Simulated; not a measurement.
Level of theory: DFT PBE, scalar-relativistic, plane waves, PAW. Settings: cutoff 420 eV, Γ-centred meshes spaced at most about 0.3 Å⁻¹, and about 0.25 Å⁻¹ or finer for metals (2π included), Gaussian smearing. No spin polarisation in the final relaxations.

Temperature and zero-point effects are left out.

Two relaxed structures of V₃S:

A.

```yaml
crystal:
  lattice:
    - [4.59997, 0.00000, 0.00000]
    - [0.00000, 4.59997, 0.00000]
    - [0.00000, 0.00000, 4.59997]
  atoms:
    - { symbol: V, position: [0.25000, 0.00000, 0.50000] }
    - { symbol: V, position: [0.50000, 0.75000, 0.00000] }
    - { symbol: V, position: [0.75000, 0.00000, 0.50000] }
    - { symbol: V, position: [0.50000, 0.25000, 0.00000] }
    - { symbol: V, position: [0.00000, 0.50000, 0.75000] }
    - { symbol: V, position: [0.00000, 0.50000, 0.25000] }
    - { symbol: S, position: [0.00000, 0.00000, 0.00000] }
    - { symbol: S, position: [0.50000, 0.50000, 0.50000] }
```

B.

```yaml
crystal:
  lattice:
    - [3.68429, 0.00000, 0.00000]
    - [0.00000, 3.68429, 0.00000]
    - [0.00000, 0.00000, 3.68429]
  atoms:
    - { symbol: V, position: [0.50000, 0.00000, 0.50000] }
    - { symbol: V, position: [0.00000, 0.50000, 0.50000] }
    - { symbol: V, position: [0.50000, 0.50000, 0.00000] }
    - { symbol: S, position: [0.00000, 0.00000, 0.00000] }
```

Question: Which would you expect to be lower, and how large is the difference?

Answer: A is lower, by 228 meV/atom. A has space group Pm-3n (No. 223), 12.2 Å³/atom and no gap on its mesh; B has space group Pm-3m (No. 221), 12.5 Å³/atom and no gap. In A, V has 2 V at 2.30 Å, 4 S at 2.57 Å and 8 V at 2.82 Å; S is surrounded by 12 V at 2.57 Å. In B, V has 4 S at 2.61 Å and 8 V at 2.61 Å; around S lie 12 V at 2.61 Å. Both come from invented guesses. The part of the Crystallography Open Database at hand lists V3S in space group No. 121, which no cell shown has.

In Pm-3m an odd number of electrons in the primitive cell allows no gap without spin; a larger cell or a magnetic state could open one. No Hubbard U is applied to the 3d shell of V. Trial moments died out on the coarse mesh in Pm-3n and Pm-3m; another magnetic start might hold. Cells relaxed within their symmetry can be saddle points.

Wall-clock times with 4 to 8 atoms in the input, where recorded: PBE single point (2 runs), 9.6 to 23 s each; PBE cell relaxation (2 runs), 56 to 93 s each. They ran on one thread of Intel Xeon at 2.5 GHz (Skylake/Cascade Lake). Launch command: `dft run input.yaml --threads 1 --pin off --max-ram 2560MiB --backend cpu --events-out ev --progress --plain --runs-dir out`. The times give a sense of scale, and aren't a controlled comparison. The hosts were shared with other jobs. The program was a development build.
